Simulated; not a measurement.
Stability checks on a candidate for MgCdTe2

It was reached by relaxing an invented guess, and it needn't be the stable form of this composition.

Theory: DFT PBE, scalar-relativistic, plane waves, PAW. Settings of the last relaxation (4-atom cell): 420 eV, 6×6×4 k points, Gaussian smearing of 0.02 eV, no spin polarisation.

```cif
data_structure
_symmetry_space_group_name_H-M 'P3m1'
_symmetry_Int_Tables_number 156
_cell_length_a 4.6445
_cell_length_b 4.6445
_cell_length_c 7.5759
_cell_angle_alpha 90.000
_cell_angle_beta 90.000
_cell_angle_gamma 120.000
_cell_volume 141.53
loop_
_atom_site_label
_atom_site_type_symbol
_atom_site_symmetry_multiplicity
_atom_site_Wyckoff_symbol
_atom_site_fract_x
_atom_site_fract_y
_atom_site_fract_z
_atom_site_occupancy
Mg1 Mg 1 a 0.00000 0.00000 0.49474 1
Cd1 Cd 1 c 0.66667 0.33333 0.99939 1
Te1 Te 1 c 0.66667 0.33333 0.37765 1
Te2 Te 1 a 0.00000 0.00000 0.86821 1
```

Formation energies are uncorrected and refer to the elements' standard structures at the same level.

Q: These tests were run: energy against the elements; phonons on a 2×2×1 q mesh; elastic tensor. What do they show?

A:

```
                       test                                                                                    result
energy against the elements                                                                            −0.668 eV/atom
  phonons on a 2×2×1 q mesh  no imaginary mode on the mesh, but the interpolation dips to 11i cm⁻¹ between its points
             elastic tensor                                                                   least eigenvalue 11 GPa
```

It fails none of these tests outright. Other phases of the system weren't compared here, so this isn't yet thermodynamic stability. Undecided within the accuracy: phonons on a 2×2×1 q mesh.

Spin–orbit coupling, which can matter for Te, is left out. The reference form of Te is held partly by dispersion forces, which this level lacks. The run for the phonons used a 6×6×4 k mesh. The run for the elastic tensor used a 6×6×4 k mesh.

Wall time of the runs, where recorded: PBE single point (4 atoms), 3.9 s; PBE cell relaxation (2 runs, 4 atoms), 23 to 24 s each; PBE elastic-constant run (4 atoms), 7.1 min; PBE phonon run, 7.5 min. They ran on one thread of Intel Xeon 6975P-C (Granite Rapids). Launch command: `dft run input.yaml --threads 1 --pin off --max-ram 2560MiB --backend cpu --events-out ev --progress --plain --runs-dir out`. This isn't a like-for-like benchmark. The hosts were shared with other jobs. The program was a development build.
